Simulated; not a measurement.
A crystal relaxed with r2SCAN in a plane-wave code has space group P-4m2 (No. 115) and a = 4.015 Å, c = 11.326 Å.

```tsv
atom	site	x	y	z
Al	2g	0.5000	0.0000	0.8747
Xx	1b	0.5000	0.5000	0.0000
Xx	2e	0.0000	0.0000	0.2500
Ga	2g	0.5000	0.0000	0.3753
Xx	1c	0.5000	0.5000	0.5000
```

The r2SCAN gap is direct at Γ: 1.63 eV. HSE06 gives a direct gap of 1.97 eV at Γ. Meshes: r2SCAN 6×6×2, HSE06 4×4×2.

Question: Which element is Xx?
A. P
B. As
C. N
D. Bi

Answer: B. Xx is As: an ordered 8-atom cell of AlGaAs2 on the zincblende lattice (P-4m2). Al has 4 As at 2.45–2.46 Å; As has 4 Al at 2.46 Å; As has 2 Al at 2.45 Å and 2 Ga at 2.46 Å; Ga has 4 As at 2.45–2.46 Å; As has 4 Ga at 2.45 Å.

No spin polarisation. The prototype was imposed, so other structures may be more stable.

Spin-orbit coupling is left out.

The meshes of the hybrids are coarse, so their gaps aren't converged to the digits shown.

Timing: 6 timed runs behind this (inputs of 8 atoms) needed 12 s to 2 min of wall time each (median 32 s), on 4 threads of Arm Neoverse V2. Of these: r2SCAN single point, 12 s; HSE06 single point, 2 min. This isn't a like-for-like benchmark. The hosts were shared, and the program was a development build.
